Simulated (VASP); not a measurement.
Input of a VASP 6.6.1 run:

File INCAR:

```
SYSTEM = B6As
PREC = Accurate
ENCUT = 600
EDIFF = 1E-6
ISMEAR = 0
SIGMA = 0.1
LREAL = .False.
LASPH = .True.
NELM = 100
ALGO = Normal
ISIF = 3
LWAVE = .False.
LCHARG = .False.
GGA = PE
IBRION = 2
NSW = 90
EDIFFG = -0.04
```

The input KPOINTS:

```
regular mesh
0
Gamma
  6 6 6
  0 0 0
```

The input POSCAR:

```
B6As
1.0
    4.8895592000      0.0000000000      0.0000000000
   -2.4447796000      4.2344824800      0.0000000000
    0.0000000000      0.0000000000      3.5185792600
B As
6 1
Direct
    0.3829137700      0.0000000000      0.0000000000
    0.0000000000      0.3829137700      0.0000000000
    0.6170862300      0.6170862300      0.0000000000
    0.6170862300      0.0000000000      0.0000000000
    0.0000000000      0.6170862300      0.0000000000
    0.3829137700      0.3829137700      0.0000000000
    0.0000000000      0.0000000000      0.0000000000
```

Potentials or basis: VASP PAW PBE potentials, release 64 (B, As).

The run is started by

```console
$ cat potpaw_PBE.64/B/POTCAR potpaw_PBE.64/As/POTCAR > POTCAR
$ mpirun -np 1 vasp_std > vasp.out
```

Problem. Predict the relaxed cell.

Solution. a = 5.466 Å, b = 5.466 Å, c = 3.710 Å, α = 90.00°, β = 90.00°, γ = 120.00°.

Problem. What does it give for the band gap on the k mesh?

Solution. None (metal or under the smearing width).

Problem. Predict the space group after relaxing (to 0.05 Å).

Solution. P6/mmm (No. 191).

Forces on the atoms (eV/Å):
```
B    0.032  0.000  0.000
B   -0.016  0.028  0.000
B   -0.016 -0.028  0.000
B   -0.032  0.000  0.000
B    0.016 -0.028  0.000
B    0.016  0.028  0.000
As   0.000  0.000  0.000
```

Cost: the PBE cell relaxation behind this (7 atoms in its input) took 10 min of wall time on one MPI rank of Intel Xeon Platinum 8375C (Ice Lake). The host was shared with other jobs, which can slow a run.
